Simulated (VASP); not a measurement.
## VASP 6.6.1, r²SCAN single-point calculation, SrTe (strained rocksalt)

INCAR

```
PREC = Accurate
ENCUT = 520
NSW = 0
SIGMA = 0.01
LREAL = .FALSE.
IBRION = -1
NELM = 120
NBANDS = 15
EDIFF = 1E-7
ALGO = Normal
METAGGA = R2SCAN
LASPH = .TRUE.
ISIF = 2
ISMEAR = 0
LCHARG = .FALSE.
LWAVE = .FALSE.
```

KPOINTS

```
KPOINTS created by Atomic Simulation Environment
0
Gamma
6 6 6
0 0 0
```

KPOINTS_OPT

```
special points
6
Reciprocal
0.0000000000 0.0000000000 0.0000000000 1
0.5000000000 0.0000000000 0.5000000000 1
0.6250000000 0.2500000000 0.6250000000 1
0.3750000000 0.3750000000 0.7500000000 1
0.5000000000 0.5000000000 0.5000000000 1
0.5000000000 0.2500000000 0.7500000000 1
```

POSCAR

```
Sr Te
 1.0000000000000000
     0.0000000000000000    3.3527582036000001    3.3359944124999998
     3.3527582036000001    0.0000000000000000    3.3359944124999998
     3.3527582036000001    3.3527582036000001    0.0000000000000000
 Sr  Te
   1   1
Cartesian
  0.0000000000000000  0.0000000000000000  0.0000000000000000
  3.3527582036000001  3.3527582036000001  3.3359944124999998
```

VASP ran with the recommended PBE PAW datasets (16 valence electrons in the cell).

Command

```
mpirun -np 1 vasp_std
```

OSZICAR

```
N       E                     dE             d eps       ncg     rms          rms(c)
DAV:   1     0.282159700741E+02    0.28216E+02   -0.69796E+03   900   0.951E+02
DAV:   2    -0.443826012055E+02   -0.72599E+02   -0.67185E+02  1173   0.180E+02
DAV:   3    -0.485895886491E+02   -0.42070E+01   -0.41659E+01  1440   0.362E+01
DAV:   4    -0.486942659269E+02   -0.10468E+00   -0.10460E+00  1161   0.553E+00
DAV:   5    -0.486965262994E+02   -0.22604E-02   -0.22603E-02  1321   0.725E-01    0.129E+01
DAV:   6    -0.445923047337E+02    0.41042E+01   -0.19377E+00  1261   0.704E+00    0.759E+00
DAV:   7    -0.445862883976E+02    0.60163E-02   -0.26398E-01  1117   0.364E+00    0.246E+00
DAV:   8    -0.445972237492E+02   -0.10935E-01   -0.35367E-02  1097   0.133E+00    0.959E-01
DAV:   9    -0.445960341802E+02    0.11896E-02   -0.32581E-03   984   0.355E-01    0.284E-01
DAV:  10    -0.445958692205E+02    0.16496E-03   -0.13801E-03  1159   0.188E-01    0.867E-02
DAV:  11    -0.445959410445E+02   -0.71824E-04   -0.16696E-04   956   0.826E-02    0.408E-02
DAV:  12    -0.445959397711E+02    0.12735E-05   -0.14190E-05  1218   0.234E-02    0.232E-02
DAV:  13    -0.445959407150E+02   -0.94394E-06   -0.36182E-06  1026   0.145E-02    0.758E-03
DAV:  14    -0.445959406448E+02    0.70234E-07   -0.41948E-07  1096   0.501E-03
   1 F= -.44595941E+02 E0= -.44595941E+02  d E =-.524744E-73
       N       E                     dE             ncg
DAV:   1     0.593873066637E+03   -0.29259E+04      180
DAV:   2     0.140940110338E+03   -0.45293E+03      250
DAV:   3     0.116394674989E+03   -0.24545E+02      253
DAV:   4     0.115430339533E+03   -0.96434E+00      255
DAV:   5     0.115421162412E+03   -0.91771E-02      237
DAV:   6     0.115420997867E+03   -0.16455E-03      232
DAV:   7     0.115420995588E+03   -0.22787E-05      253
DAV:   8     0.115420995557E+03   -0.30814E-07      198
```

From OUTCAR

```
k-points           NKPTS =     30   k-points in BZ     NKDIM =     30   number of bands    NBANDS=     15

   NELECT =      16.0000    total number of electrons

   dimension x,y,z NGX =    36 NGY =   36 NGZ =   36
   dimension x,y,z NGXF=    72 NGYF=   72 NGZF=   72

  energy-cutoff  :      520.00
  volume of cell :       75.00
      direct lattice vectors                 reciprocal lattice vectors
     0.000000000  3.352758204  3.335994412    -0.149130945  0.149130945  0.149880347
     3.352758204  0.000000000  3.335994412     0.149130945 -0.149130945  0.149880347
     3.352758204  3.352758204  0.000000000     0.149130945  0.149130945 -0.149880347

 k-points in reciprocal lattice and weights: KPOINTS created by Atomic Simulation Env
   0.00000000  0.00000000  0.00000000       0.005
   0.16666667  0.00000000  0.00000000       0.037
   0.33333333  0.00000000  0.00000000       0.037
   0.50000000  0.00000000  0.00000000       0.019
   0.16666667  0.16666667  0.00000000       0.009
   0.33333333  0.16666667  0.00000000       0.037
   0.50000000  0.16666667  0.00000000       0.037
  -0.33333333  0.16666667  0.00000000       0.037
   ...

 E-fermi :   2.6529

 k-point     1 :       0.0000    0.0000    0.0000
  band No.  band energies     occupation
      1     -33.4087      2.00000
      2     -14.7737      2.00000
      3     -14.7737      2.00000
      4     -14.7725      2.00000
      5      -7.6993      2.00000
      6       2.5218      2.00000
      7       2.5218      2.00000
      8       2.5271      2.00000
      9       6.0653      0.00000
     10       6.2485      0.00000
     11       6.2485      0.00000
     12       6.2818      0.00000
     13       6.9284      0.00000
     14       6.9506      0.00000
     15      10.6483      0.00000

 k-point     2 :       0.1667    0.0000    0.0000
  band No.  band energies     occupation
      1     -33.4077      2.00000
      2     -14.8039      2.00000
      3     -14.7750      2.00000
      4     -14.7740      2.00000
      5      -7.5522      2.00000
      6       1.5524      2.00000
      7       2.1770      2.00000
      8       2.1800      2.00000
      9       6.1928      0.00000
     10       6.6142      0.00000
     11       6.6314      0.00000
     12       7.3380      0.00000
     13       7.6317      0.00000
     14       7.6606      0.00000
     15      11.4765      0.00000

 k-point     3 :       0.3333    0.0000    0.0000
  band No.  band energies     occupation
      1     -33.4057      2.00000
      2     -14.8634      2.00000
      3     -14.7777      2.00000
      4     -14.7761      2.00000
      5      -7.2346      2.00000
      6       0.2674      2.00000
      7       1.6581      2.00000
      8       1.6597      2.00000
      9       6.4432      0.00000
     10       7.5207      0.00000
     11       7.5286      0.00000
     12       8.7540      0.00000
     13       9.1866      0.00000
     14       9.2196      0.00000
     15      11.2940      0.00000

 k-point     4 :       0.5000    0.0000    0.0000
  band No.  band energies     occupation
      1     -33.4047      2.00000
      2     -14.8923      2.00000
      3     -14.7789      2.00000
      4     -14.7771      2.00000
      5      -7.0608      2.00000
      6      -0.2553      2.00000
      7       1.4475      2.00000
      8       1.4484      2.00000
      9       6.8938      0.00000
     10       8.2392      0.00000
     11       8.4002      0.00000
     12       8.4125      0.00000
     13       9.6911      0.00000
     14       9.7379      0.00000
     15      10.9256      0.00000

 k-point     5 :       0.1667    0.1667    0.0000
  band No.  band energies     occupation
      1     -33.4074      2.00000
      2     -14.7992      2.00000
      3     -14.7818      2.00000
      4     -14.7818      2.00000
      5      -7.5193      2.00000
      6       1.2995      2.00000
      7       2.2237      2.00000
      8       2.2237      2.00000
      9       5.7136      0.00000
     10       6.6679      0.00000
     11       7.1263      0.00000
     12       7.1906      0.00000
     13       7.1906      0.00000
     14       8.9432      0.00000
     15      11.7816      0.00000

 k-point     6 :       0.3333    0.1667    0.0000
  band No.  band energies     occupation
      1     -33.4057      2.00000
      2     -14.8414      2.00000
      3     -14.7871      2.00000
      4     -14.7844      2.00000
      5      -7.3018      2.00000
      6       0.5498      2.00000
      7       1.6923      2.00000
      8       1.8575      2.00000
      9       5.7803      0.00000
     10       7.3970      0.00000
     11       7.6715      0.00000
     12       8.2742      0.00000
     13       8.3291      0.00000
     14       9.8202      0.00000
     15      11.3339      0.00000

 k-point     7 :       0.5000    0.1667    0.0000
  band No.  band energies     occupation
      1     -33.4043      2.00000
      2     -14.8752      2.00000
      3     -14.7917      2.00000
      4     -14.7858      2.00000
      5      -7.1054      2.00000
      6       0.0433      2.00000
      7       1.2812      2.00000
      8       1.5216      2.00000
      9       6.5310      0.00000
     10       8.0372      0.00000
     11       8.5621      0.00000
     12       8.5868      0.00000
     13       9.1011      0.00000
     14       9.6471      0.00000
     15      10.8304      0.00000

 k-point     8 :      -0.3333    0.1667    0.0000
  band No.  band energies     occupation
      1     -33.4047      2.00000
      2     -14.8672      2.00000
      3     -14.7971      2.00000
      4     -14.7791      2.00000
      5      -7.1416      2.00000
      6       0.1324      2.00000
      7       1.3844      2.00000
      8       1.4896      2.00000
      9       6.9524      0.00000
     10       7.6612      0.00000
     11       8.0085      0.00000
     12       8.4093      0.00000
     13       8.6782      0.00000
     14      10.7759      0.00000
     15      10.9032      0.00000

 k-point     9 :      -0.1667    0.1667    0.0000
  band No.  band energies     occupation
      1     -33.4064      2.00000
      2     -14.8307      2.00000
      3     -14.7894      2.00000
      4     -14.7737      2.00000
      5      -7.3705      2.00000
      6       0.7946      2.00000
      7       1.7825      2.00000
      8       1.8693      2.00000
      9       6.5920      0.00000
     10       6.8304      0.00000
     11       7.1368      0.00000
     12       7.5367      0.00000
     13       8.8390      0.00000
     14       9.0842      0.00000
     15      11.4092      0.00000

 k-point    10 :       0.3333    0.3333    0.0000
  band No.  band energies     occupation
      1     -33.4046      2.00000
      2     -14.8385      2.00000
      3     -14.7981      2.00000
      4     -14.7981      2.00000
      5      -7.2801      2.00000
      6       0.4931      2.00000
      7       1.8727      2.00000
      8       1.8727      2.00000
      9       4.9472      0.00000
     10       7.2974      0.00000
     11       7.5873      0.00000
     12       8.8335      0.00000
     13       8.8335      0.00000
     14       9.6236      0.00000
     15      11.9946      0.00000

 k-point    11 :       0.5000    0.3333    0.0000
  band No.  band energies     occupation
      1     -33.4036      2.00000
      2     -14.8490      2.00000
      3     -14.8121      2.00000
      4     -14.7995      2.00000
      5      -7.1924      2.00000
      6       0.5225      2.00000
      7       1.3212      2.00000
      8       1.6797      2.00000
      9       5.2976      0.00000
     10       7.8381      0.00000
     11       8.2196      0.00000
     12       8.7913      0.00000
     13       8.9625      0.00000
     14       9.1920      0.00000
     15      11.3577      0.00000

 k-point    12 :      -0.3333    0.3333    0.0000
  band No.  band energies     occupation
      1     -33.4036      2.00000
      2     -14.8462      2.00000
      3     -14.8290      2.00000
      4     -14.7900      2.00000
      5      -7.1213      2.00000
      6       0.4852      2.00000
      7       0.9070      2.00000
      8       1.4973      2.00000
      9       6.4181      0.00000
     10       8.1198      0.00000
     11       8.1246      0.00000
     12       8.2854      0.00000
     13       9.4417      0.00000
     14       9.5234      0.00000
     15      11.3313      0.00000

 k-point    13 :       0.5000    0.5000    0.0000
  band No.  band energies     occupation
      1     -33.4032      2.00000
      2     -14.8516      2.00000
      3     -14.8063      2.00000
      4     -14.8063      2.00000
      5      -7.2350      2.00000
      6       0.5462      2.00000
      7       1.7647      2.00000
      8       1.7647      2.00000
      9       4.6531      0.00000
     10       7.0632      0.00000
     11       7.8647      0.00000
     12       9.2015      0.00000
     13       9.2015      0.00000
     14       9.2412      0.00000
     15      11.8476      0.00000

 ...

  Total        0.0752434      0.0752434      0.2499769      0.0000000     -0.0000000      0.0000000
  in kB        1.6073833      1.6073833      5.3401165      0.0000000     -0.0000000      0.0000000
  external PRESSURE =       2.8516277 kB  Pullay stress =       0.0000000 kB

 POSITION                                       TOTAL-FORCE (eV/Angst)
 -----------------------------------------------------------------------------------
      0.00000      0.00000      0.00000         0.000000     -0.000000     -0.000000
      3.35276      3.35276      3.33599        -0.000000      0.000000      0.000000
 -----------------------------------------------------------------------------------
    total drift:                                0.000000      0.000000      0.000000

  FREE ENERGIE OF THE ION-ELECTRON SYSTEM (eV)
  ---------------------------------------------------
  free  energy   TOTEN  =       -44.5959406448 eV

  energy  without entropy=      -44.5959406448  energy(sigma->0) =      -44.59594064
```

```json
{"gap between bands v and c": "2.13 eV", "least direct gap": "2.87 eV", "pressure": "0.3 GPa"}
```

Band v is the last that the valence electrons fill when counted band by band, and c is the next.

The run took about 1.7 min on one core of a shared host (Intel Xeon Platinum 8488C) and held 0.23 GiB at most.
